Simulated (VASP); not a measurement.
System: Ho₂O₃, 5 atoms in the cell.

Theory: r²SCAN, plane waves, standard recommended PAW potentials, 4f in the valence in VASP 6.6.1.

Cutoff 520 eV; orbitals from an earlier step on the same cell; potentials Ho O; PREC = Accurate; k-mesh 5×5×3 Γ-centred; Fermi–Dirac smearing of 0.05 eV; starting moments Ho1 4, Ho2 -4 μB; no spin–orbit coupling.

```yaml
crystal:
  lattice:
    - [3.65000, 0.00000, 0.00000]
    - [-1.82500, 3.16099, 0.00000]
    - [0.00000, 0.00000, 5.80000]
  atoms:
    - { symbol: Ho, position: [0.33333, 0.66667, 0.25000] }
    - { symbol: Ho, position: [0.66667, 0.33333, 0.75000] }
    - { symbol: O, position: [0.00000, 0.00000, 0.00000] }
    - { symbol: O, position: [0.33333, 0.66667, 0.64500] }
    - { symbol: O, position: [0.66667, 0.33333, 0.35500] }
```
Lattice in Å, positions in fractions of it.

Forces on the other atoms:

```json
{"atom": "Ho1", "Fx (eV/Å)": "0.000", "Fy (eV/Å)": "0.000", "Fz (eV/Å)": "-0.437"}
{"atom": "Ho2", "Fx (eV/Å)": "0.000", "Fy (eV/Å)": "0.000", "Fz (eV/Å)": "0.437"}
{"atom": "O4", "Fx (eV/Å)": "0.000", "Fy (eV/Å)": "0.000", "Fz (eV/Å)": "0.041"}
```

(1) What forces (eV/Å) act on O3 and O5, and what is the pressure?

Answers

(1) O3: (0.000, 0.000, 0.000); O5: (0.000, 0.000, -0.041). The pressure is 0.75 GPa.

VASP prints the stress at a fixed plane-wave basis, so it holds the Pulay stress of this cutoff.

The cell is a model and need not be the structure known for this compound. With an open f shell the self-consistent state may not be the lowest one. Potentials made with PBE were used with another functional.

Cost: the VASP run behind this (5 atoms in its input) took 4.2 min of wall time on one MPI rank (processor not recorded). The command was `vasp_std`. The host was shared with other jobs, which can slow a run.
